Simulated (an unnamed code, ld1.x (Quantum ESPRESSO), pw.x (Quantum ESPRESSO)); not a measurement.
## Equation-of-state test of one TM potential (rubidium (Rb))

```json
{
 "Element": "Rb",
 "Generator": "ld1.x (Quantum ESPRESSO) 7.5",
 "Type": "norm-conserving Troullier–Martins (Kleinman–Bylander form)",
 "Functional": "PBE",
 "Relativity": "scalar-relativistic",
 "Frozen core": "[Kr]",
 "Valence charge": "1",
 "Reference configuration": "5s1 5p0",
 "Partial waves": "5s (bound): rc 4.10 bohr; 5p (bound, empty): rc 4.00 bohr; 4d channel at 0.15 Ry: rc 3.70 bohr",
 "Local potential": "all-electron potential smoothed inside 2.90 bohr (lloc = -2)",
 "Core correction": "Bessel-smoothed model core inside 3.20 bohr"
}
```

Crystal test: sc Rb in pw.x 7.5, no spin, 8³ k-points, Fermi–Dirac smearing 0.01 Ry, cutoffs 50/200 Ry. The reference is all-electron LAPW (unnamed code) with the same functional, mesh and smearing; V0 and B0 come from Birch–Murnaghan fits to the pressures at five volumes. Errors are pseudo minus all-electron; Δ is the rms difference of the E(V) curves that follow from these fits, minima aligned, over ±6 % about the mean V0. Mesh and smearing are coarse, so the numbers serve the comparison and aren't converged zero-temperature values; the lattice is a test structure that the element need not adopt.

All-electron: a0 = 4.633 Å (V0 = 99.45 Å³/atom), B0 = 2.1 GPa.

How far does the potential miss the all-electron equation of state?

mean pressure error (GPa): -0.04; a0 (Å): 4.602; a0 error (%): -0.66; B0 error (%): +1.0; Δ (meV/atom): 0.9. This is a poor potential for the solid. The logarithmic derivative shows an extra or strongly shifted pseudo pole above the reference energy (s near 0.84 Ry).

```csv
V (Å³/atom),P all-electron (GPa),P pseudo (GPa)
94.525,0.12,0.07
97.013,0.05,0.01
99.500,-0.00,-0.04
101.987,-0.05,-0.09
104.475,-0.09,-0.13
```

At the middle volume, how do free energy and pressure move when the wave cutoff is lowered (ecutrho kept at four times it)?

| cutoff (Ry) | shift of F (meV/atom) | shift of P (GPa) |
| --- | --- | --- |
| 22 | +0.0 | +0.00 |
| 30 | +0.0 | +0.00 |
| 40 | +0.0 | +0.00 |

The run at the middle volume (35 k-points, 6 iterations) took about 9.7 s on one core of a shared host (Neoverse-V1, 32 threads, 247 GiB, load 12).
